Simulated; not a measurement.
## Rb2HgO2, relaxation

Run with:

```bash
dft run input.yaml --threads 2 --pin off --max-ram 3584MiB --backend cpu --events-out ev --progress --plain --runs-dir out
```

Input:

```yaml
crystal:
  lattice:
    - [0.0, 4.112335, 0.0]
    - [4.112335, 0.0, 0.0]
    - [2.056168, 2.056168, -7.265684]
  atoms:
    - { symbol: Rb, position: [0.331, 0.331, 0.338] }
    - { symbol: Rb, position: [0.669, 0.669, 0.662] }
    - { symbol: Hg, position: [0.0, 0.0, 0.0] }
    - { symbol: O, position: [0.141, 0.141, 0.718] }
    - { symbol: O, position: [0.859, 0.859, 0.282] }
  symmetry: { tolerance: 0.0003 }
kpoints:
  mp_grid: { grid: [7, 7, 7], shift: [0, 0, 0] }
magnetization:
  spin_polarized: false
scf:
  occupations: { method: fermi_dirac, width: 0.0172 }
  lower_state_search: "off"
hamiltonian:
  pseudopotentials: { kind: paw }
  xc: pbesol
basis:
  ecutwfc: 420
  fft_grid_basis: typed
relax:
  max_steps: 40
  cell: { p_target: 0.0 }
output:
  forces: true
  stress: true
  eigenvalues: true
  bader: true
  populations: true
  elf: true
  write_potential: true
  volumetric_format: npy
  dos:
    e_range: [-12, 8]
    de: 0.05
    projected: { site_lists: { Hg: [Hg], O: [O], Rb: [Rb] } }
  write_density: true
checkpoint:
  read: saved_state
```

Origin of the cell: a known structure type with other elements, at an estimated volume, so it need not be a known compound.

The saved state is a converged single point of the same cell.

Steps («new basis» is an SCF on plane waves selected anew at the same cell):

| step | ΔF (meV/atom) | max force component (eV/Å) | P (GPa) | volume (Å³) | SCF iterations | step was |
| --- | --- | --- | --- | --- | --- | --- |
| 1 | 0.0 | 1.352 | -2.73 | 122.87 | 6 | accepted |
| 2 | -27.2 | 0.188 | -0.13 | 119.07 | 7 | accepted |
| 3 | -23.7 | 0.343 | 0.19 | 120.44 | 7 | rejected |
| 4 | -28.1 | 0.016 | 0.02 | 119.63 | 10 | accepted |
| 5 | -28.2 | 0.013 | 0.00 | 119.75 | 6 | accepted |
| 6 | -28.2 | 0.001 | 0.01 | 119.79 | 6 | accepted |
| 7 | -27.6 | 0.001 | -0.04 | 119.79 | 7 | new basis |
| 8 | -27.6 | 0.000 | 0.00 | 119.73 | 5 | accepted |
| 9 | -27.6 | 0.000 | 0.00 | 119.73 | 6 | new basis |

Before:

Space group I4/mmm (No. 139); the run's cell has a = 4.112 Å, b = 4.112 Å, c = 7.826 Å, α = 74.77°, β = 74.77°, γ = 90.00°. Shortest distances: Hg–O 2.05 Å, O–Rb 2.76 Å.

After:

Space group I4/mmm (No. 139); the run's cell has a = 4.117 Å, b = 4.117 Å, c = 7.639 Å, α = 74.37°, β = 74.37°, γ = 90.00°. Shortest distances: Hg–O 1.96 Å, O–Rb 2.74 Å.

```yaml
crystal:
  lattice:
    - [0.00000, 4.11741, 0.00000]
    - [4.11741, 0.00000, 0.00000]
    - [2.05871, 2.05871, -7.06238]
  atoms:
    - { symbol: Rb, position: [0.33307, 0.33307, 0.33386] }
    - { symbol: Rb, position: [0.66693, 0.66693, 0.66614] }
    - { symbol: Hg, position: [0.00000, 0.00000, 0.00000] }
    - { symbol: O, position: [0.13878, 0.13878, 0.72243] }
    - { symbol: O, position: [0.86122, 0.86122, 0.27757] }
```

```yaml
Free_energy_lowered_by: 27.6 meV/atom
Volume_change: -2.56 %
Final_pressure: 0.00 GPa
Relaxation_steps_listed: 9
```

Caveats: no spin-orbit coupling, though heavy elements are present; the relaxation held the start's symmetry, so the end may be a saddle point.

Time: 32 s on 2 threads of Intel(R) Xeon(R) 6975P-C (Granite Rapids), with other jobs on the host, peak memory 0.52 GiB, from a saved density.
